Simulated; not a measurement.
# Strain and the gap of ZrS2 (fluorite)

ZrS2 in the fluorite structure, relaxed with r2SCAN. It is cubic, Fm-3m (No. 225); a = 6.257 Å in the conventional setting, 20.41 Å³ an atom. Around Zr lie 8 S at 2.71 Å; around S lie 4 Zr at 2.71 Å.

The axes x, y and z are those of this cell:
```xyz
3
Lattice="0.0000 3.1284 3.1284 3.1284 0.0000 3.1284 3.1284 3.1284 0.0000" Properties=species:S:1:pos:R:3 pbc="T T T"
Zr    0.0000    0.0000    0.0000
S     1.5642    1.5642    1.5642
S     4.6925    4.6925    4.6925
```

Unstrained: With HSE06 the valence top lies at X and the conduction bottom at Γ, 0.586 eV higher; the smallest vertical gap, at X, is 0.641 eV. Meshes: HSE06 6×6×6. Strains are changes of length per length. After each strain the atoms were relaxed again with r2SCAN within the symmetry that the strain leaves, so tilts or polar shifts that break it weren't tested; points keep the names that they have in the unstrained zone. All values are calculated for a non-magnetic cell, which may be hypothetical.

Changes of the least gap in eV (an overlap counts as a negative gap):
```tsv
strain	volume change (%)	space group	HSE06
uniaxial +2.0 % along z	+2.0	I4/mmm	-0.092
uniaxial +1.0 % along [111]	+1.0	R-3m	+0.029
epitaxial -1.0 % in the xy plane, free normal strain +0.42 %	-1.6	I4/mmm	-0.158
epitaxial +0.5 % in the xy plane, free normal strain -0.20 %	+0.8	I4/mmm	-0.058
isotropic -2.0 % on every length	-5.9	Fm-3m	-0.196
```

Uniaxial +2.0 % along z, other directions held. HSE06: the gap goes from 0.586 to 0.494 eV (-0.092 eV).

Uniaxial +1.0 % along [111], other directions held. HSE06: the gap goes from 0.586 to 0.615 eV (+0.029 eV).

Epitaxial -1.0 % in the xy plane, free normal strain +0.42 %. HSE06: the gap goes from 0.586 to 0.428 eV (-0.158 eV).

Epitaxial +0.5 % in the xy plane, free normal strain -0.20 %. HSE06: the gap goes from 0.586 to 0.528 eV (-0.058 eV).

Isotropic -2.0 % on every length. HSE06: the gap goes from 0.586 to 0.390 eV (-0.196 eV). For HSE06, dE_g/d ln V = 3.2 eV over this step.

The meshes of the hybrids are coarse, so their gaps aren't converged to the digits shown.

Run times: 6 timed runs behind this (HSE06 single point; inputs of 3 atoms) took 3.2 to 5.1 min of wall time each (median 4 min), on 4 threads of Intel Xeon at 2.5 GHz (Skylake/Cascade Lake). Launch command: `dft run input.yaml --threads 4 --pin off --max-ram 4608MiB --backend cpu --events-out ev --progress --plain --runs-dir out`. The hosts were shared with other jobs. The program was a development build.
